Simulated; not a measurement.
Method: DFT PBE, scalar-relativistic, plane waves, PAW. Settings: cutoff 420 eV, Γ-centred meshes spaced at most about 0.3 Å⁻¹, and about 0.25 Å⁻¹ or finer for metals (2π included), Gaussian smearing. No spin polarisation.

Each guess is relaxed in cell and atoms at zero pressure, on a coarse mesh first where it starts far from rest and then on a converged one. The steps can't lower the symmetry of the start, but it can rise. Energies are static (0 K, no zero-point motion).

Two unrelaxed guesses for Si3F:

Guess 1.

```
CELL_PARAMETERS angstrom
3.78742 0.00000 0.00000
0.00000 3.78742 0.00000
0.00000 0.00000 3.74849
ATOMIC_POSITIONS crystal
Si 0.00000 0.50000 0.50000
Si 0.50000 0.00000 0.50000
Si 0.50000 0.50000 0.00000
F 0.00000 0.00000 0.00000
```

Guess 2.

```
CELL_PARAMETERS angstrom
0.00000 3.11443 3.11443
3.11443 0.00000 3.11443
3.11443 3.11443 0.00000
ATOMIC_POSITIONS crystal
Si 0.75000 0.75000 0.75000
Si 0.25000 0.25000 0.25000
Si 0.00000 0.00000 0.00000
F 0.50000 0.50000 0.50000
```

Task: Which guess leads to the lower structure, and by how much?

Result: Guess 2 ends lower, by 0.31 eV/atom. Guess 1: P4/mmm at 13.4 Å³/atom → Pm-3m at 14.1 Å³/atom; Guess 2: Fm-3m at 15.1 Å³/atom → Fm-3m (BiF3 (D0_3) type) at 13.4 Å³/atom. Counting Si atoms around F (those within 1.25 times the shortest such distance or 1.15 times the sum of covalent radii, 1.27 where that leaves under three; a plus sign parts nearer from farther groups; the shortest distance is added where it exceeds 1.18 times the sum of covalent radii), the end of guess 1 has F 12 from 2.7 Å and the end of guess 2 has F 8+6 from 2.6 Å. End of guess 1. Conventional cell: a = 3.833 Å. Around Si lie 4 F at 2.71 Å and 8 Si at 2.71 Å; around F lie 12 Si at 2.71 Å (long against covalent radii, as for large ions). End of guess 2. Conventional cell: a = 5.987 Å. Around Si on a site of symmetry m-3m lie 8 Si at 2.59 Å and 6 F at 2.99 Å; Si on a site of symmetry -43m is surrounded by 4 F at 2.59 Å, 4 Si at 2.59 Å and 6 Si at 2.99 Å; F is surrounded by 8 Si at 2.59 Å and 6 Si at 2.99 Å (long against covalent radii, as for large ions).

Ends held by symmetry can be saddle points. In Fm-3m, Pm-3m an odd number of electrons in the primitive cell allows no gap without spin; a larger cell or a magnetic state could open one.
